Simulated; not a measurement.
A 12-atom cell of Si3GeO8 built on monoclinic HfO2 (relaxed group P2) at its r2SCAN geometry, run at 2 levels of theory. The cell comes from a prototype generator: it can be a known phase or a hypothetical one. Spin polarisation is off.

The r2SCAN input:
```yaml
crystal:
  lattice:
    - [4.5401551253, -0.0241000981, 0.3643210848]
    - [-0.024757523, 4.1321818842, -0.0030923443]
    - [-0.4083625979, 0.0013604037, 5.089058894]
  atoms:
    - { symbol: Si, position: [0.2499998973, 0.5000002187, 0.6529768054] }
    - { symbol: Si, position: [0.7500000892, 0.9999996188, 0.8433138708] }
    - { symbol: Si, position: [0.7500003272, 0.5000001498, 0.3518453445] }
    - { symbol: Ge, position: [0.2499997144, -4.7e-09, 0.1577526945] }
    - { symbol: O, position: [0.4240484717, 0.7650824675, 0.8742998082] }
    - { symbol: O, position: [0.5778568112, 0.2657368771, 0.6170816854] }
    - { symbol: O, position: [0.5939710034, 0.2365593402, 0.1152575047] }
    - { symbol: O, position: [0.4267643651, 0.7189534704, 0.3904171106] }
    - { symbol: O, position: [0.0732356273, 0.2810460847, 0.3904171126] }
    - { symbol: O, position: [0.9060292545, 0.7634405439, 0.1152568136] }
    - { symbol: O, position: [0.9221435484, 0.7342636757, 0.6170813118] }
    - { symbol: O, position: [0.0759508901, 0.2349175578, 0.8742999377] }
kpoints:
  mp_grid: { grid: [6, 6, 6] }
  band_path:
    path:
      - [0.0, 0.0, 0.0]
      - [-2.099e-07, 0.0, 0.5]
      - [-0.5000002099, 0.0, 0.5]
      - [-0.5, 0.0, 0.0]
      - [-0.5, 0.5, -1.652e-07]
      - [-0.5000002099, 0.5, 0.4999998348]
      - [-2.099e-07, 0.5, 0.4999998348]
      - [0.0, 0.5, -1.652e-07]
    npoints: 1
hamiltonian:
  xc: r2scan
scf:
  occupations: { method: fixed }
  n_extra_bands: 7
output:
  forces: true
  stress: true
  eigenvalues: true
  write_density: true
  write_potential: true
  elf: true
  volumetric_format: npy
```

Main results, then, where recorded, the levels near the gap in eV from the Fermi energy (columns number the bands from 0), one row a point of the path (Γ, Z, D, B, A, E, C₂, Y₂):
```
Crystal: 12 atoms, lattice volume = 96.086 Å³
Symmetry: 2 space group operations
Space group: P2 (ITA 3)
```
```
Basis set: ecut = 500 eV, 2461 PW (Γ)
k-points: 80 of 216 (time reversal used)
SCF converged after 7 iterations
Free energy (F): -10778.541029 eV
Fermi energy:    10.028292 eV
--- Forces (eV/Å), atoms counted from 1 ---
  atom   1  Si    -0.00007      0.00000      0.00086
  atom   2  Si    -0.00012      0.00000      0.00145
  atom   3  Si      0.00011     0.00000    -0.00140
  atom   4  Ge      0.00019     0.00000    -0.00234
  atom   5  O       0.00043    -0.00070    -0.00165
  atom   6  O       0.00100    -0.00052    -0.00055
  atom   7  O     -0.00141      0.00024      0.00085
  atom   8  O     -0.00010    -0.00074      0.00206
  atom   9  O     -0.00023      0.00074      0.00205
  atom  10  O       0.00125    -0.00024      0.00106
  atom  11  O     -0.00090      0.00052    -0.00070
  atom  12  O     -0.00016      0.00070    -0.00169
--- Stress (GPa, compression-positive) ---
        0.034996      -0.013878       0.000229
       -0.013880       0.033440      -0.001114
        0.000229      -0.001114       0.032206
  P = ⅓ Tr σ = 0.0335 GPa (0.335 kbar)
```
```tsv
band_33	band_34	band_35	band_36	band_37	band_38	band_39
-0.778	-0.403	-0.284	0.000	5.211	8.013	9.444
-1.667	-1.529	-0.254	-0.162	6.521	8.285	10.064
-0.899	-0.705	-0.673	-0.543	6.997	9.688	9.800
-0.657	-0.654	-0.535	-0.319	6.461	8.897	9.286
-0.871	-0.816	-0.670	-0.563	6.167	8.439	8.571
-1.040	-1.007	-0.964	-0.731	6.592	8.985	9.327
-1.078	-1.068	-0.494	-0.432	6.887	9.254	9.700
-0.538	-0.527	-0.348	-0.316	6.457	8.727	8.862
```

With r2SCAN the gap is 5.21 eV and direct, at Γ.

**Question.** Another run on the same cell gave
```
Basis set: ecut = 420 eV, 1883 PW (Γ)
k-points: 30 of 64 (time reversal used)
hybrid outer 1: dexx = +3.028e-2 eV, tail = 7.66e-5 eV
hybrid outer 2: dexx = +7.273e-7 eV, tail = 2.55e-8 eV, Δε = 2.75e-3 eV, ΔF = 1.02e-2 eV/Å
hybrid outer 3: dexx = +4.304e-10 eV, tail = 2.45e-9 eV, Δε = 4.54e-5 eV, ΔF = 5.08e-5 eV/Å
hybrid SCF converged: 3 outer / 13 inner (+2 warm-up)
Free energy (F): -10751.234737 eV
Fermi energy:    9.104912 eV
--- Forces (eV/Å), atoms counted from 1 ---
  atom   1  Si      0.00433    -0.00001    -0.05392
  atom   2  Si    -0.00208      0.00001      0.02598
  atom   3  Si    -0.00555      0.00002      0.06919
  atom   4  Ge      0.00261    -0.00001    -0.03252
  atom   5  O       0.00318      0.06225      0.00903
  atom   6  O     -0.00516      0.05392    -0.01355
  atom   7  O     -0.02354    -0.07293    -0.00730
  atom   8  O     -0.00327    -0.05256      0.00513
  atom   9  O       0.00241      0.05256      0.00556
  atom  10  O       0.02440      0.07293    -0.00349
  atom  11  O       0.00725    -0.05393    -0.01253
  atom  12  O     -0.00458    -0.06224      0.00844
--- Stress (GPa, compression-positive) ---
       -2.205621      -0.089623      -0.022764
       -0.089624      -1.559518      -0.007289
       -0.022764      -0.007289      -1.923455
  P = ⅓ Tr σ = -1.8962 GPa (-18.962 kbar)
```
```tsv
band_33	band_34	band_35	band_36	band_37	band_38	band_39
-0.753	-0.447	-0.329	0.000	6.404	9.160	10.509
-1.713	-1.550	-0.288	-0.189	7.823	9.435	11.246
-0.986	-0.769	-0.732	-0.615	8.354	10.869	10.985
-0.712	-0.668	-0.579	-0.359	7.756	10.066	10.383
-0.957	-0.894	-0.736	-0.645	7.454	9.547	9.687
-1.135	-1.097	-1.055	-0.823	7.912	10.129	10.484
-1.114	-1.088	-0.572	-0.512	8.225	10.402	10.901
-0.591	-0.579	-0.406	-0.368	7.756	9.844	10.003
```
Which level of theory and mesh gave it?

**Answer.** It is HSE06, judged by the exchange loop and the size of the gap (a near hybrid could fit too), on 4×4×4; the blocks that differ from the first input, but for the band path:
```yaml
kpoints:
  mp_grid: { grid: [4, 4, 4] }
hamiltonian:
  xc: hse06
```
The HSE06 gap is direct at Γ: 6.40 eV. With the atoms held, the mean pressure is -1.9 GPa (compression positive). The stress of a hybrid is loosely converged here.

The hybrids run on coarser meshes, which limits their stresses and small splittings of levels.

Totals of different functionals can't be compared.

The runs are scalar-relativistic, without spin-orbit coupling.

The meshes of the hybrids are coarse, so their gaps aren't converged to the digits shown.

Cost: 5 timed runs behind this (inputs of 12 atoms) took 13 to 66 s of wall time each (median 27 s), on one NVIDIA H100 GPU, with 2 threads of AMD EPYC 7R13 (Zen 3). Of these: r2SCAN single point, 15 s; r2SCAN relaxation, 27 s; HSE06 single point, 66 s. This isn't a like-for-like benchmark. The hosts were shared, and the program was a development build.
